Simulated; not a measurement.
This trial cell of ZnCdSe4S2 was written down by chemical analogy (P-4, No. 81). Its size is a guess.

```
CELL_PARAMETERS angstrom
6.70000 0.00000 0.00000
0.00000 6.70000 0.00000
0.00000 0.00000 4.23000
ATOMIC_POSITIONS crystal
Zn 0.00000 0.00000 0.00000
Cd 0.50000 0.50000 0.00000
Se 0.19500 0.69500 0.48000
Se 0.80500 0.30500 0.48000
Se 0.30500 0.19500 0.52000
Se 0.69500 0.80500 0.52000
S 0.00000 0.50000 0.20000
S 0.50000 0.00000 0.80000
```

The calculation used DFT PBE, scalar-relativistic, plane waves, PAW. Cutoff 420 eV, Gaussian smearing, Γ-centred meshes. Cell and atoms relax first on a coarse mesh, the cell is then made exact in the group found at 0.06 to 0.08 Å, and last on a converged mesh; the steps can't lower the symmetry of their start. No spin polarisation.

A guess keeps its type if space group and coordination stay and the shape of the cell changes little (axis ratios within about 15 %, angles within 6°); the volume may change.

Q: Does this structure survive the relaxation?

A: It doesn't keep its type. The symmetry stays P-4 (No. 81). The volume per atom grows by 23.9 %, from 23.7 to 29.4 Å³. The shortest distance goes from 2.19 Å (Se–S) to 2.24 Å (Se–S). The ratio c/a of the conventional cell changes by a factor of 1.06. Counting neighbours within 15 % of an atom's shortest distance, the start has Cd 12, S 2, Se 1, Zn 12 and the end Cd 4, S 2, Se 2, Zn 4. In detail, at the end Zn is surrounded by 4 Se at 2.57 Å; Cd has 4 Se at 2.74 Å and 4 S at 3.58 Å; around Se lie 1 S at 2.24 Å, 1 Zn at 2.57 Å and 1 Cd at 2.74 Å; around S lie 2 Se at 2.24 Å, 2 Se at 3.13 Å, 2 Cd at 3.58 Å and 2 Zn at 3.58 Å.

```
Zn Cd Se S
1.0
     7.04755    0.00000    0.00000
     0.00000    7.04755    0.00000
     0.00000    0.00000    4.73532
Zn Cd Se S
1 1 4 2
Direct
  0.00000 0.00000 0.00000
  0.50000 0.50000 0.00000
  0.17686 0.69457 0.13695
  0.82314 0.30543 0.13695
  0.30543 0.17686 0.86305
  0.69457 0.82314 0.86305
  0.00000 0.50000 0.86952
  0.50000 0.00000 0.13048
```

The zero of energy is the elements' standard structures at the same level; no fitted shifts are applied.

Q: At what energy does it end?

A: −0.107 eV/atom.

The last run used a 6×6×8 mesh (in the run's order of axes) for its 8-atom cell and Gaussian smearing of 0.02 eV. Weakly bound directions are ill-defined at this level, which has no dispersion term. The reference forms of S and Se are held partly by dispersion forces, which this level lacks. A later test with randomly moved atoms came back to the same energy, though modes that don't fit the test's cell weren't probed. Another cell of the same search, in Pm, lies 38 meV/atom lower, so this cell isn't the stable form at this level.

Timing: 3 of the runs behind this (PBE cell relaxation; inputs of 8 atoms) needed 1.7 to 20 min of wall time each, on 1 to 4 threads of Arm Neoverse N1. Launch command of the longest: `dft run input.yaml --threads 1 --pin off --max-ram 2560MiB --backend cpu --events-out ev --progress --plain --runs-dir out`. The hosts were shared with other jobs. The program was a development build.
